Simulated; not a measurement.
All numbers below come from DFT PBE, scalar-relativistic, plane waves, PAW. All cells share a 420 eV cutoff and Γ-centred k meshes spaced at most about 0.3 Å⁻¹ (about 0.25 or finer for metals, 2π included). No spin polarisation.

Temperature and zero-point effects are left out.

Two relaxed structures of RbIr3:

A.

```yaml
crystal:
  lattice:
    - [0.00000, 3.28912, 3.28912]
    - [3.28912, 0.00000, 3.28912]
    - [3.28912, 3.28912, 0.00000]
  atoms:
    - { symbol: Rb, position: [0.00000, 0.00000, 0.00000] }
    - { symbol: Ir, position: [0.50000, 0.50000, 0.50000] }
    - { symbol: Ir, position: [0.25000, 0.25000, 0.25000] }
    - { symbol: Ir, position: [0.75000, 0.75000, 0.75000] }
```

B.

```yaml
crystal:
  lattice:
    - [4.15504, 0.00000, 0.00000]
    - [0.00000, 4.15504, 0.00000]
    - [0.00000, 0.00000, 4.15504]
  atoms:
    - { symbol: Rb, position: [0.00000, 0.00000, 0.00000] }
    - { symbol: Ir, position: [0.50000, 0.00000, 0.50000] }
    - { symbol: Ir, position: [0.00000, 0.50000, 0.50000] }
    - { symbol: Ir, position: [0.50000, 0.50000, 0.00000] }
```

Task: Which is lower in energy, and by how much?

Result: They are level within the accuracy (3 meV/atom apart, with A the lower in these runs). A has the BiF3 (D0_3) type, space group Fm-3m (No. 225), 17.8 Å³/atom and no gap on its mesh; B has the Cu3Au (L1_2) type, space group Pm-3m (No. 221), 17.9 Å³/atom and no gap. Counting all near atoms (those within 1.25 times the shortest distance at each site; a plus sign parts nearer from farther groups), A has Rb 8+6, Ir 8+6 and B has Rb 12, Ir 12. Even the lower one lies +1.63 eV/atom against the reference forms of the elements (uncorrected), so neither is stable at this level. Both come from invented guesses. The lowest form computed isn't among them: it has space group P6_3/mmc (No. 194), 29.6 Å³/atom and lies 0.49 eV/atom below the best shown.

For metals, differences of a few meV/atom aren't resolved. These runs have no spin–orbit coupling, which can matter for Ir. Cells relaxed within their symmetry can be saddle points. Some candidate types were left out of the draw beforehand, so a known form may be missing.
